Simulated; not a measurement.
Here is an unrelaxed guess for LaTlO2.

```
La Tl O
1.0
     4.18268    0.00000    0.00000
     0.00000    4.18268    0.00000
     0.00000    0.00000    8.35765
La Tl O
2 2 4
Direct
  0.00000 0.50000 0.50000
  0.50000 0.00000 0.50000
  0.00000 0.00000 0.24858
  0.00000 0.00000 0.75142
  0.50000 0.50000 0.27190
  0.50000 0.50000 0.72810
  0.00000 0.50000 0.00000
  0.50000 0.00000 0.00000
```

These are results of an electronic-structure code, DFT PBE, scalar-relativistic, plane waves, PAW, not measurements. Plane waves to 420 eV, a k mesh through Γ of 4×4×2 on the computed 8-atom cell and Gaussian smearing (0.10 eV); no spin polarisation.

Energies over the elements count from the elements' standard structures at the same level (O₂ as a molecule), with no fitted energy shifts.

Problem. Estimate its pressure, forces and energy as it stands.

Solution. The pressure is 4.5 GPa (the mean over three directions, positive in compression), the largest force is 7.46 eV/Å, and the energy is +0.25 eV/atom against the elements. The shortest distance is 2.83 Å.

Problem. Is it a good guess?

Solution. A poor one: relaxing gains about 1.1 eV/atom (the start's value is from the coarse mesh, so the gain is rough) in 18 ionic steps and ends at −0.88 eV/atom on the finer mesh. The symmetry stays P4/mmm (No. 123). The volume per atom grows by 8.8 %, from 18.3 to 19.9 Å³. The shortest distance goes from 2.83 Å (La–O) to 2.48 Å (La–O). Conventional cell: a = 4.291 Å, c = 8.641 Å. La is surrounded by 4 O at 2.48 Å, 4 La at 3.03 Å and 4 Tl at 3.61 Å; Tl has 4 O at 2.57 Å, 1 Tl at 2.84 Å, 4 O at 3.45 Å and 4 La at 3.61 Å; around O on a site of symmetry 4mm lie 4 La at 2.48 Å and 1 O at 2.50 Å; 1 more site not described.

The last run used a 10×10×6 mesh (in the run's order of axes) for its 8-atom cell and Gaussian smearing of 0.10 eV. Spin–orbit coupling, which can matter for Tl, is left out. The relaxation can't lower the symmetry of the start, and the grade says only how near the guess is to its own end. A structure relaxed within its symmetry needn't be a true minimum.

Wall times with 8 atoms in the input, where recorded: PBE single point, 7.6 s; PBE cell relaxation (2 runs), 1.7 to 5.5 min each. They ran on one thread of Intel Xeon at 2.7 GHz. Launch command: `dft run input.yaml --threads 1 --pin off --max-ram 2560MiB --backend cpu --events-out ev --progress --plain --runs-dir out`. The times give a sense of scale, and aren't a controlled comparison. The hosts were shared with other jobs. The program was a development build.
